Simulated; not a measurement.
**Equation of state of rubidium, hcp**

Computed with DFT, r2SCAN, plane waves (500 eV) with PAW, scalar-relativistic. (PAW data from PBE, frozen cores regenerated.)

The cell is scaled uniformly from the relaxed one, with fractional coordinates and shape fixed. Energies are extrapolated to zero smearing, pressures are those at the given smearing. Magnetic state: spin not included.

```
V (Å³/atom)  E − E₀ (meV/atom)  P (GPa)
     83.954               14.2     0.44
     87.770                6.0     0.27
     91.586                1.4     0.13
     95.402                0.0     0.01
     99.218                1.1    -0.09
    103.034                4.3    -0.17
    106.851                9.3    -0.23
```

Task: Fit a third-order Birch-Murnaghan equation.

Result: V₀ = 95.55 Å³/atom, B₀ = 2.6 GPa, B₀′ = 3.6.

Time and hardware: 7 timed runs behind this (r2SCAN equation of state) took 13 to 21 s of wall time each (median 17 s), on one thread of Intel Xeon Platinum 8259CL (Skylake/Cascade Lake). Shared hosts; development build.
